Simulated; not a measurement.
# HfTe2: the cost of one run

Computed with an electronic-structure code (DFT PBE+D3(BJ), scalar-relativistic, plane waves, PAW, unless a step's input says otherwise).

20 further runs of the same task are left out: 20 set aside as unsound or not needed. Runs told in other sessions of the task aren't counted.

## Step 1: The starting structure

The structure is trigonal, space group P-3m1 (No. 164). The conventional cell has a = 3.592 Å, b = 3.592 Å, c = 32.000 Å, α = 90.00°, β = 90.00°, γ = 120.00°. Around Hf (site symmetry -3m) lie 6 Te at 2.70 Å. Around Te (site symmetry 3m) lie 3 Hf at 2.70 Å.

As a file:

```cif
data_structure
_symmetry_space_group_name_H-M 'P-3m1'
_symmetry_Int_Tables_number 164
_cell_length_a 3.5920
_cell_length_b 3.5920
_cell_length_c 32.0000
_cell_angle_alpha 90.000
_cell_angle_beta 90.000
_cell_angle_gamma 120.000
_cell_volume 357.56
loop_
_atom_site_label
_atom_site_type_symbol
_atom_site_symmetry_multiplicity
_atom_site_Wyckoff_symbol
_atom_site_fract_x
_atom_site_fract_y
_atom_site_fract_z
_atom_site_occupancy
Hf1 Hf 1 b 0.00000 0.00000 0.50000 1
Te1 Te 2 d 0.33333 0.66667 0.55416 1
```

This is the geometry of the first run shown, built on a cell relaxed beforehand with the same method.

## Step 2: What is varied

Atoms count from 1 in the order of the input.

The lattice constant and the thickness of a sheet are varied, nothing relaxed.

The axes are (1) lattice constant a of the sheet (both vectors scaled alike): 7 values from 3.592 to 4.217 Å; (2) thickness: height of Te2 above Te3, all heights scaled alike: 7 values from 3.217 to 3.963 Å.

Nothing else is relaxed. Points are written as (first, second).

## Step 3: Point (3.592 Å, 3.466 Å)

The sheet is isolated along c: the input cuts the Coulomb interaction between periodic copies.

The input, input.yaml:

```yaml
crystal:
  lattice:
    - [3.592, 0.0, 0.0]
    - [-1.796, 3.1107632504, 0.0]
    - [0.0, 0.0, 32.0]
  atoms:
    - { symbol: Hf, position: [0.0, 0.0, 0.5] }
    - { symbol: Te, position: [0.3333333333, 0.6666666667, 0.55415625] }
    - { symbol: Te, position: [0.6666666667, 0.3333333333, 0.44584375] }
  periodic: [true, true, false]
basis:
  ecutwfc: 420
kpoints:
  mp_grid: { grid: [12, 12, 1] }
hamiltonian:
  xc: pbe
  pseudopotentials: { kind: paw, paw: { folder: soft_1 } }
  dispersion: d3bj
scf:
  occupations: { method: gaussian, width: 0.1 }
output:
  forces: true
  stress: true
  eigenvalues: true
```

Command:

```sh
> dft run input.yaml --threads 1 --pin off --max-ram 3072MiB --backend cpu --events-out ev --progress --plain --runs-dir out
```

**Question.** How long does this run take on 1 thread of Arm Neoverse V2, shared host, and how much memory does it need?

About 17 s, with a peak of 0.59 GiB.
